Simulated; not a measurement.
What DFT gives for RbYSe$_{2}$

```xyz
4
Lattice="2.0965 3.6328 0.0001 -2.0952 3.6320 -0.0020 0.0035 -2.4237 7.7164" Properties=species:S:1:pos:R:3 pbc="T T T"
Se   -0.1090    0.0647    5.3257
Se   -0.2130    4.8475    2.0946
Y     0.1070    2.2678    4.0807
Rb   -1.9702    1.3259    7.6514
```

Single point with r2SCAN, no spin polarisation. Cutoff 500 eV, PAW datasets, 5×5×3 (shifted by 0.5, 0.5, 0 steps) k mesh, fermi-dirac filling (width 0.0576 eV).

(1) Give the Bader charges.

(2) Which atom feels the largest force, and which way?

(3) Describe some of the short contacts.

(4) What is the character of the valence top and the conduction bottom?

(5) Is the cell too large or too small?

(6) Metal or insulator? Give the gap.

Origin: a known structure type with other elements, at an estimated volume, so it need not be a known compound. Caveats: an odd or shifted mesh can miss the band edges, so this level's true gap may be smaller; atoms or cell far from equilibrium.

Answers

(1) Bader charges in e: Rb +0.77, Y +1.93, Se -1.35. In the mean Y gives up most and Se takes most.

(2) The largest is on Y3: 4.03 eV/Å, components (-0.78, 1.44, -3.69). It makes 138° with the line to a nearest neighbour, Se1 at 2.54 Å, pointing away from it.

(3) Se–Y at 2.54 Å: least valence density 0.47 e/Å³ and ELF 0.29 there. Se–Rb at 3.00 Å: least valence density 0.17 e/Å³ and ELF 0.09 there, a closed-shell (ionic or weak) contact. Both are smooth PAW fields, read partly inside the augmentation spheres.

(4) Within 0.7 eV of the edges, the states project mainly on Se p (86 %) below the gap and on Y d (73 %) above it.

(5) The pressure is 4.1 GPa (compression positive), so with the atoms held at these fractions the cell would first expand; the forces are large, so a full relaxation may end otherwise. The principal stresses 0.1, 4.1, 8.0 GPa differ, so its shape would change too.

(6) The gap on the k mesh is 1.98 eV; the mesh may miss the band edges, so the true gap of this level can be smaller.

Cost: the run behind this (4 atoms in its input) took 63 s of wall time on one thread (processor not recorded). The program was a development build.
